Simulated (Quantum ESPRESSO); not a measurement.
# HfGe (Pm-3m) in Quantum ESPRESSO: notebook, part 2 of 2

Quantum ESPRESSO 7.5. The steps go on from the part before.

## 3. Phonons, AM05

pw.in reads:

```
&CONTROL
  calculation = 'scf'
  prefix = 'pwscf'
  outdir = './tmp'
  pseudo_dir = './pseudo'
  tprnfor = .true.
  tstress = .true.
  disk_io = 'low'
/
&SYSTEM
  ibrav = 0
  nat = 2
  ntyp = 2
  ecutwfc = 45
  ecutrho = 360
  nbnd = 20
  input_dft = 'XC-000I-000I-120L-135L-000I-000I'
  occupations = 'smearing'
  smearing = 'mv'
  degauss = 0.01469973
/
&ELECTRONS
  conv_thr = 4d-10
  electron_maxstep = 120
  mixing_beta = 0.5
/
ATOMIC_SPECIES
Hf   178.4900 hf_pbe_v1.uspp.F.UPF
Ge    72.6300 ge_pbe_v1.4.uspp.F.UPF
CELL_PARAMETERS angstrom
   3.5957693100    0.0000000000    0.0000000000
   0.0000000000    3.5957693100    0.0000000000
   0.0000000000    0.0000000000    3.5957693100
ATOMIC_POSITIONS angstrom
Hf     0.0000000000    0.0000000000    0.0000000000
Ge     1.7978846550    1.7978846550    1.7978846550
K_POINTS automatic
5 5 5 0 0 0
```

relax.in reads:

```
&CONTROL
  calculation = 'vc-relax'
  prefix = 'pwscf'
  outdir = './tmp'
  pseudo_dir = './pseudo'
  tprnfor = .true.
  tstress = .true.
  disk_io = 'low'
  nstep = 40
  forc_conv_thr = 0.0001
  etot_conv_thr = 1d-06
/
&SYSTEM
  ibrav = 0
  nat = 2
  ntyp = 2
  ecutwfc = 45
  ecutrho = 360
  nbnd = 20
  input_dft = 'XC-000I-000I-120L-135L-000I-000I'
  occupations = 'smearing'
  smearing = 'mv'
  degauss = 0.01469973
/
&ELECTRONS
  conv_thr = 4d-10
  electron_maxstep = 120
  mixing_beta = 0.5
/
&IONS
  ion_dynamics = 'bfgs'
/
&CELL
  cell_dynamics = 'bfgs'
  press = 0
  press_conv_thr = 0.2
/
ATOMIC_SPECIES
Hf   178.4900 hf_pbe_v1.uspp.F.UPF
Ge    72.6300 ge_pbe_v1.4.uspp.F.UPF
CELL_PARAMETERS angstrom
   3.5957693100    0.0000000000    0.0000000000
   0.0000000000    3.5957693100    0.0000000000
   0.0000000000    0.0000000000    3.5957693100
ATOMIC_POSITIONS angstrom
Hf     0.0000000000    0.0000000000    0.0000000000
Ge     1.7978846550    1.7978846550    1.7978846550
K_POINTS automatic
5 5 5 0 0 0
```

scf2.in reads:

```
&CONTROL
  calculation = 'scf'
  prefix = 'pwscf'
  outdir = './tmp'
  pseudo_dir = './pseudo'
  tprnfor = .true.
  tstress = .true.
  disk_io = 'low'
/
&SYSTEM
  ibrav = 0
  nat = 2
  ntyp = 2
  ecutwfc = 45
  ecutrho = 360
  nbnd = 20
  input_dft = 'XC-000I-000I-120L-135L-000I-000I'
  occupations = 'smearing'
  smearing = 'mv'
  degauss = 0.01469973
/
&ELECTRONS
  conv_thr = 1d-13
  electron_maxstep = 120
  mixing_beta = 0.5
  startingpot = 'file'
  startingwfc = 'file'
/
ATOMIC_SPECIES
Hf   178.4900 hf_pbe_v1.uspp.F.UPF
Ge    72.6300 ge_pbe_v1.4.uspp.F.UPF
CELL_PARAMETERS angstrom
   3.3069561859    0.0000000000    0.0000000000
   0.0000000000    3.3069561859    0.0000000000
   0.0000000000    0.0000000000    3.3069561859
ATOMIC_POSITIONS angstrom
Hf     0.0000000000    0.0000000000    0.0000000000
Ge     1.6534780930    1.6534780930    1.6534780930
K_POINTS automatic
5 5 5 0 0 0
```

ph.in reads:

```
phonons of HfGe
&INPUTPH
  prefix = 'pwscf'
  outdir = './tmp'
  tr2_ph = 1d-18
  fildyn = 'dyn'
  niter_ph = 90
  alpha_mix(1) = 0.4
/
0.0000000000 0.0000000000 0.0000000000
```

dynmat.in reads:

```
&INPUT
  fildyn = 'dyn'
  asr = 'crystal'
  filout = 'dynmat.disp'
  fileig = 'dynmat.eig'
/
```

Potentials or basis: GBRV 1.5 PBE.

On the command line:

```bash
$ OMP_NUM_THREADS=1 pw.x -in pw.in > pw.out
$ OMP_NUM_THREADS=1 pw.x -in relax.in > relax.out
$ OMP_NUM_THREADS=1 pw.x -in scf2.in > scf2.out
$ OMP_NUM_THREADS=1 ph.x -in ph.in > ph.out
$ OMP_NUM_THREADS=1 dynmat.x -in dynmat.in > dynmat.out
```

pw.out:

```text
This program is part of the open-source Quantum ESPRESSO suite
     for quantum simulation of materials; please cite
         "P. Giannozzi et al., J. Phys.:Condens. Matter 21 395502 (2009);
         "P. Giannozzi et al., J. Phys.:Condens. Matter 29 465901 (2017);
         "P. Giannozzi et al., J. Chem. Phys. 152 154105 (2020);
     in publications or presentations arising from this work. More details at

     IMPORTANT: XC functional enforced from input :
     Exchange-correlation= XC-000I-000I-120L-135L-000I-000I
                           (   0   0 120 135   0   0   0)
     Any further DFT definition will be discarded
     Please, verify this is what you really want

     Message from routine setup:
     using ibrav=0 with symmetry is DISCOURAGED, use correct ibrav instead

     G-vector sticks info
     --------------------
     sticks:   dense  smooth     PW     G-vecs:    dense   smooth      PW
     Sum        1321     665    193                36257    12893    2103

     Using Slab Decomposition

     bravais-lattice index     =            0
     lattice parameter (alat)  =       6.7950  a.u.
     unit-cell volume          =     313.7416 (a.u.)^3
     number of atoms/cell      =            2
     number of atomic types    =            2
     number of electrons       =        26.00
     number of Kohn-Sham states=           20
     kinetic-energy cutoff     =      45.0000  Ry
     charge density cutoff     =     360.0000  Ry
     scf convergence threshold =      4.0E-10
     mixing beta               =       0.5000
     number of iterations used =            8  plain     mixing
[... 86 lines left out ...]
     Check: negative core charge=   -0.000002

     Initial potential from superposition of free atoms

     starting charge      23.9991, renormalised to      26.0000

     negative rho (up, down):  1.166E-01 0.000E+00
     Starting wfcs are   22 randomized atomic wfcs

     Self-consistent Calculation

     iteration #  1     ecut=    45.00 Ry     beta= 0.50
     Davidson diagonalization with overlap
     ethr =  1.00E-02,  avg # of iterations =  3.1

     negative rho (up, down):  1.114E-01 0.000E+00
[... 76 lines left out ...]
     iteration # 10     ecut=    45.00 Ry     beta= 0.50
     Davidson diagonalization with overlap
     ethr =  1.20E-11,  avg # of iterations =  2.9

     negative rho (up, down):  1.136E-01 0.000E+00

     End of self-consistent calculation

          k = 0.0000 0.0000 0.0000 (  1575 PWs)   bands (ev):

   -51.6889 -20.2273 -20.2273 -20.2273 -12.8344 -12.8344 -12.8282 -12.8282
   -12.8282   0.8189  10.0718  10.0718  12.5857  12.5857  12.5857  13.8608
    13.8991  13.8991  13.8991  21.1224
[... 51 lines left out ...]
   -51.6801 -20.3099 -20.3093 -20.3093 -12.8356 -12.8341 -12.8341 -12.8104
   -12.8104   4.3095   7.9368   7.9368   8.7708  12.3396  13.0910  13.0910
    16.1167  16.1167  17.0277  18.2395

     the Fermi energy is    11.1724 ev

!    total energy              =    -370.86985686 Ry
     estimated scf accuracy    <          6.7E-11 Ry
     smearing contrib. (-TS)   =      -0.00136370 Ry
     internal energy E=F+TS    =    -370.86849316 Ry

     The total energy is F=E-TS. E is the sum of the following terms:
     one-electron contribution =    -148.29772110 Ry
     hartree contribution      =      91.04012425 Ry
     xc contribution           =    -131.98791747 Ry
     ewald contribution        =    -181.62297884 Ry

     convergence has been achieved in  10 iterations

     negative rho (up, down):  1.136E-01 0.000E+00

     Forces acting on atoms (cartesian axes, Ry/au):

     atom    1 type  1   force =     0.00000000    0.00000000    0.00000000
     atom    2 type  2   force =     0.00000000    0.00000000    0.00000000

     Total force =     0.000000     Total SCF correction =     0.000000

     Computing stress (Cartesian axis) and pressure

     negative rho (up, down):  1.136E-01 0.000E+00
          total   stress  (Ry/bohr**3)                   (kbar)     P=     -191.63
  -0.00130265   0.00000000   0.00000000         -191.63        0.00        0.00
   0.00000000  -0.00130265   0.00000000            0.00     -191.63        0.00
   0.00000000   0.00000000  -0.00130265            0.00        0.00     -191.63

=------------------------------------------------------------------------------=
   JOB DONE.
=------------------------------------------------------------------------------=
```

Wall time 3.5 min (1 thread of Arm Neoverse V1, shared host); peak memory 0.29 GiB.

What came out:

* Free energy: -5046.7067 eV
* Relaxed volume: 18.08 Å³/atom
* Relaxed cell: a = 3.307 Å, b = 3.307 Å, c = 3.307 Å, α = 90.00°, β = 90.00°, γ = 90.00°
* Space group after relaxing (to 0.05 Å): Pm-3m (No. 221)
* Pressure after relaxing: -0.3 GPa
* Band gap on the k mesh: none (metal or under the smearing width)
* Highest phonon frequency at Γ: 146 cm⁻¹

Step by step:
| step | energy change (eV) | largest force (eV/Å) | pressure (GPa) | volume (Å³) |
| --- | --- | --- | --- | --- |
| 1 | 0.0000 | 0.0000 | -19.16 | 46.49 |
| 2 | -0.4690 | 0.0000 | -14.45 | 42.10 |
| 3 | -0.7746 | 0.0000 | 0.47 | 36.04 |
| 4 | -0.7747 | 0.0000 | -0.13 | 36.20 |
| 5 | -0.7748 | 0.0000 | 0.00 | 36.16 |
| 6 | -0.7748 | 0.0000 | 0.00 | 36.16 |

Final structure:
```
CELL_PARAMETERS angstrom
3.30696 0.00000 0.00000
0.00000 3.30696 0.00000
0.00000 0.00000 3.30696
ATOMIC_POSITIONS crystal
Hf 0.00000 0.00000 0.00000
Ge 0.50000 0.50000 0.50000
```

Phonon frequencies in cm⁻¹ (negative: imaginary):
```csv
q point,frequencies
"(0.000, 0.000, 0.000)",-14 -14 -14 146 146 146
```

Optical modes at Γ, degenerate ones joined:
```
cm⁻¹  components  symmetry  active in
 147           3       T1u         IR
```

Caveat: the k mesh is coarse; the mesh is thin for the phonons of a metal; the potentials were made for another functional, which shifts forces and pressure; the volume moved by over 15 % at a fixed basis, so the end points are rough.
